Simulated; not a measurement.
Below is a relaxed structure of ZnCl2. The cell was found from a structure generator's guess, not taken from experiment.

All numbers below come from DFT PBE, scalar-relativistic, plane waves, PAW. Cutoff 420 eV, Γ-centred mesh, Gaussian smearing, no spin polarisation.

```cif
data_structure
_symmetry_space_group_name_H-M 'P 1'
_symmetry_Int_Tables_number 1
_cell_length_a 6.4868
_cell_length_b 6.4868
_cell_length_c 11.9911
_cell_angle_alpha 90.000
_cell_angle_beta 90.000
_cell_angle_gamma 120.000
_cell_volume 436.96
loop_
_atom_site_label
_atom_site_type_symbol
_atom_site_fract_x
_atom_site_fract_y
_atom_site_fract_z
_atom_site_occupancy
Zn1 Zn 0.33333 0.66667 0.94229 1
Zn2 Zn 0.66667 0.33333 0.44229 1
Zn3 Zn 0.66667 0.33333 0.05771 1
Zn4 Zn 0.33333 0.66667 0.55771 1
Cl1 Cl 0.00000 0.32604 0.00000 1
Cl2 Cl 0.67396 0.67396 0.00000 1
Cl3 Cl 0.32604 0.00000 0.00000 1
Cl4 Cl 0.33333 0.66667 0.75000 1
Cl5 Cl 0.66667 0.33333 0.25000 1
Cl6 Cl 0.67396 0.00000 0.50000 1
Cl7 Cl 0.32604 0.32604 0.50000 1
Cl8 Cl 0.00000 0.67396 0.50000 1
```

The zero of energy is the elements' standard structures at the same level (Cl₂ as a molecule); no fitted shifts are applied.

Problem. Find its symmetry and describe it.

Solution. P6_322 (No. 182). Conventional cell: a = 6.487 Å, c = 11.991 Å. Zn is surrounded by 4 Cl at 2.29–2.31 Å; Cl on a site of symmetry 2 is surrounded by 2 Zn at 2.29 Å; Cl on a site of symmetry 32 has 2 Zn at 2.31 Å.

Problem. What is its formation energy per atom?

Solution. −1.144 eV/atom. A negative formation energy is needed for stability but isn't enough: competing phases decide.

Problem. Is it a metal?

Solution. No, the gap on the 6×6×2 mesh is 3.73 eV.

The last run used a 6×6×2 mesh (in the run's order of axes) for its 12-atom cell and Gaussian smearing of 0.02 eV. Kohn–Sham gaps at this level usually fall short of measured ones. A structure relaxed within its symmetry needn't be a true minimum.

Wall time of the runs with 12 atoms in the input, where recorded: PBE single point, 2.5 s; PBE cell relaxation, 14 s. They ran on 4 threads of Intel Xeon Platinum 8488C (Sapphire Rapids). Launch command: `dft run input.yaml --threads 4 --pin off --max-ram 8192MiB --backend cpu --events-out ev --progress --plain --runs-dir out`. This isn't a like-for-like benchmark. The hosts were shared, so the times are rough. The program was a development build.
